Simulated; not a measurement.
The calculation used DFT PBE, scalar-relativistic, plane waves, PAW. All cells share a 420 eV cutoff and Γ-centred k meshes spaced at most about 0.3 Å⁻¹ (about 0.25 or finer for metals, 2π included). No spin polarisation.

All energies are static (0 K, no zero-point motion).

Two forms of Mg2CdTe3 were relaxed alike.

A.

```yaml
crystal:
  lattice:
    - [4.28066, 0.00000, 0.00000]
    - [-2.14033, 3.70716, 0.00000]
    - [0.00000, 0.00000, 20.81584]
  atoms:
    - { symbol: Mg, position: [0.00000, 0.00000, 0.33250] }
    - { symbol: Mg, position: [0.00000, 0.00000, 0.66750] }
    - { symbol: Mg, position: [0.00000, 0.00000, 0.83250] }
    - { symbol: Mg, position: [0.00000, 0.00000, 0.16750] }
    - { symbol: Cd, position: [0.00000, 0.00000, 0.00000] }
    - { symbol: Cd, position: [0.00000, 0.00000, 0.50000] }
    - { symbol: Te, position: [0.33333, 0.66667, 0.91350] }
    - { symbol: Te, position: [0.33333, 0.66667, 0.25000] }
    - { symbol: Te, position: [0.33333, 0.66667, 0.58650] }
    - { symbol: Te, position: [0.66667, 0.33333, 0.08650] }
    - { symbol: Te, position: [0.66667, 0.33333, 0.41350] }
    - { symbol: Te, position: [0.66667, 0.33333, 0.75000] }
```

B.

```yaml
crystal:
  lattice:
    - [7.41479, 0.00000, 0.00000]
    - [-3.70739, 6.42139, 0.00000]
    - [0.00000, 0.00000, 6.94526]
  atoms:
    - { symbol: Mg, position: [0.66667, 0.33333, 0.50000] }
    - { symbol: Mg, position: [0.33333, 0.66667, 0.50000] }
    - { symbol: Mg, position: [0.66667, 0.33333, 0.00000] }
    - { symbol: Mg, position: [0.33333, 0.66667, 0.00000] }
    - { symbol: Cd, position: [0.00000, 0.00000, 0.50000] }
    - { symbol: Cd, position: [0.00000, 0.00000, 0.00000] }
    - { symbol: Te, position: [0.00000, 0.34170, 0.25000] }
    - { symbol: Te, position: [0.65830, 0.65830, 0.25000] }
    - { symbol: Te, position: [0.34170, 0.00000, 0.25000] }
    - { symbol: Te, position: [0.34170, 0.34170, 0.75000] }
    - { symbol: Te, position: [0.00000, 0.65830, 0.75000] }
    - { symbol: Te, position: [0.65830, 0.00000, 0.75000] }
```

Task: Which arrangement of the elements on these sites is preferred, and by what margin?

Result: They are level within the accuracy (3 meV/atom apart, with A the lower in these runs). The two share one framework of sites and differ in which element sits where. A has Mg and Cd ordered on nickel arsenide sites, space group P6_3/mmc (No. 194), 27.5 Å³/atom and a gap of 0.27 eV on its mesh; B has Mg and Cd ordered on nickel arsenide sites, space group P6_3/mcm (No. 193), 27.6 Å³/atom and no gap. Counting Te atoms around Cd and Mg (those within 1.25 times the shortest such distance or 1.15 times the sum of covalent radii), A and B both have Mg 6, Cd 6. In A, Mg is surrounded by 6 Te at 2.99–3.01 Å, 1 Mg at 3.43 Å and 1 Cd at 3.49 Å; Cd has 6 Te at 3.06 Å and 2 Mg at 3.49 Å; Te on a site of symmetry 3m is surrounded by 3 Mg at 2.99 Å and 3 Cd at 3.06 Å; 1 more site not described. In B, Mg has 6 Te at 3.00 Å and 2 Mg at 3.47 Å; around Cd lie 6 Te at 3.07 Å and 2 Cd at 3.47 Å; around Te lie 4 Mg at 3.00 Å and 2 Cd at 3.07 Å. Both come from invented guesses.

The k mesh leaves some 4 meV/atom of noise in the energy of each metallic cell. These runs have no spin–orbit coupling, which can matter for Te. Kohn–Sham gaps at this level usually fall short of measured ones. The missing spin–orbit coupling can work the other way here. Cells relaxed within their symmetry can be saddle points.
